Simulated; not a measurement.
**Mg2Cd3S2: from a guess to a relaxed structure**

Computed with an electronic-structure code, DFT PBE, scalar-relativistic, plane waves, PAW. Cutoff 420 eV, Gaussian smearing, Γ-centred meshes. Cell and atoms relax first on a coarse mesh, the cell is then made exact in the group found at 0.06 to 0.08 Å, and last on a converged mesh; the steps can't lower the symmetry of their start. No spin polarisation.

The guess for Mg2Cd3S2 was proposed by analogy with related compounds (I4/mmm, No. 139). Its size is a guess.

Space group I4/mmm (No. 139). a = 3.680 Å, b = 3.680 Å, c = 21.800 Å, α = 90.00°, β = 90.00°, γ = 90.00°
```
atom  site  symmetry       x       y       z
  Mg    4e       4mm  0.0000  0.0000  0.1900
  Cd    4e       4mm  0.5000  0.5000  0.0720
  Cd    2a     4/mmm  0.0000  0.0000  0.0000
   S    4e       4mm  0.5000  0.5000  0.1900
```

The zero of energy is the elements' standard structures at the same level; no fitted shifts are applied.

Q: What does it relax into?

A: The symmetry stays I4/mmm (No. 139). The volume per atom grows by 19.8 %, from 21.1 to 25.3 Å³. The shortest distance goes from 2.57 Å (Cd–S) to 2.53 Å (Mg–S). The ratio c/a of the conventional cell changes by a factor of 1.33. Conventional cell: a = 3.551 Å, c = 28.057 Å. Mg has 5 S at 2.53–2.59 Å and 8 Mg at 3.41–3.55 Å; around Cd on a site of symmetry 4mm lie 4 Cd at 3.15 Å, 4 Cd at 3.55 Å, 1 S at 3.68 Å and 1 Cd at 3.80 Å; Cd on a site of symmetry 4/mmm is surrounded by 8 Cd at 3.15 Å and 4 Cd at 3.55 Å; S has 5 Mg at 2.53–2.59 Å, 4 S at 3.55 Å and 1 Cd at 3.68 Å.

```
CELL_PARAMETERS angstrom
-1.77543 1.77543 14.02841
1.77543 -1.77543 14.02841
1.77543 1.77543 -14.02841
ATOMIC_POSITIONS crystal
Mg 0.20898 0.20898 0.00000
Mg 0.79102 0.79102 0.00000
Cd 0.56770 0.56770 0.00000
Cd 0.43230 0.43230 0.00000
Cd 0.00000 0.00000 0.00000
S 0.69872 0.69872 0.00000
S 0.30128 0.30128 0.00000
```

Q: How does it come out in energy, and is it a metal?

A: The formation energy is −0.63 eV/atom. The gap on the 12×12×12 mesh of the 7-atom cell is 0 eV (a metal).

It lies below the elements, which doesn't yet make it stable against other compounds or structures.

The last run used Gaussian smearing of 0.10 eV. The reference form of S is held partly by dispersion forces, which this level lacks. A later test with randomly moved atoms came back to the same energy, though modes that don't fit the test's cell weren't probed.

Cost: 3 of the runs behind this (PBE cell relaxation; inputs of 7 atoms) needed 80 s to 13 min of wall time each, on one thread of Intel Xeon 6975P-C (Granite Rapids). Launch command: `dft run input.yaml --threads 1 --pin off --max-ram 2560MiB --backend cpu --events-out ev --progress --plain --runs-dir out`. The hosts were shared, and the program was a development build.
